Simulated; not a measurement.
These are results of DFT PBE, scalar-relativistic, plane waves, PAW, not measurements. The screen uses 420 eV, coarse Γ-centred meshes (up to 0.6 Å⁻¹ on the start cell), Gaussian smearing of 0.2 eV, tolerances of 0.08 eV/Å and 0.8 GPa and 16 steps at most, with the symmetry of each start kept. No spin polarisation. Energies are free energies per atom, good to about 0.1 eV/atom between metallic cells, end volumes are rough, and groups of ends are read at 0.1 Å.

Two unrelaxed guesses for Ba3Bi2:

A.

```xyz
5
Lattice="-3.0391 3.0391 5.4330 3.0391 -3.0391 5.4330 3.0391 3.0391 -5.4330" Properties=species:S:1:pos:R:3 pbc="T T T"
Ba    0.0000    3.0391    2.7165
Ba    3.0391    0.0000    2.7165
Ba    0.0000    0.0000    0.0000
Bi    0.0000    3.0391    0.0000
Bi    3.0391    0.0000    0.0000
```

B.

```xyz
10
Lattice="9.3330 0.0000 0.0000 0.0000 9.3330 0.0000 0.0000 0.0000 4.5247" Properties=species:S:1:pos:R:3 pbc="T T T"
Ba    0.0000    0.0000    0.0000
Ba    4.6665    4.6665    0.0000
Ba    1.5144    6.1809    2.2623
Ba    3.1521    1.5144    2.2623
Ba    7.8187    3.1521    2.2623
Ba    6.1809    7.8187    2.2623
Bi    5.9171    1.2505    0.0000
Bi    8.0825    5.9171    0.0000
Bi    3.4160    8.0825    0.0000
Bi    1.2505    3.4160    0.0000
```

Question: Compare their energies before and after the relaxation.

Answer: As given, B is lower by 1.92 eV/atom. Relaxed, B is lower by 0.70 eV/atom, so the order holds. A goes from I4/mmm at 40.1 Å³/atom to I4/mmm at 64.5 Å³/atom and gains 1.36 eV/atom. B goes from P4/mbm at 39.4 Å³/atom to P4/mbm at 44.9 Å³/atom and gains 0.14 eV/atom. The closest pair in A goes from Ba–Bi at 2.72 Å to Ba–Bi at 3.41 Å. The closest pair in B goes from Ba–Bi at 3.51 Å to Ba–Bi at 3.61 Å. At the end: counting all near atoms (those within 1.25 times the shortest distance at each site; a plus sign parts nearer from farther groups; a slash parts the counts of unlike sites), A has Ba 2/4, Bi 4 and B has Ba 7+4/4+8, Bi 8.

These runs have no spin–orbit coupling, which can matter for Bi.

Time and hardware: of two of the runs behind this (PBE cell relaxation; inputs of 5 to 10 atoms), the shorter took 28 s of wall time and the longer 50 s, on one thread of AMD EPYC 9R45 (Zen 5). Launch command: `dft run input.yaml --threads 1 --pin off --max-ram 2560MiB --backend cpu --events-out ev --progress --plain --runs-dir out`. The hosts were shared with other jobs. The program was a development build.
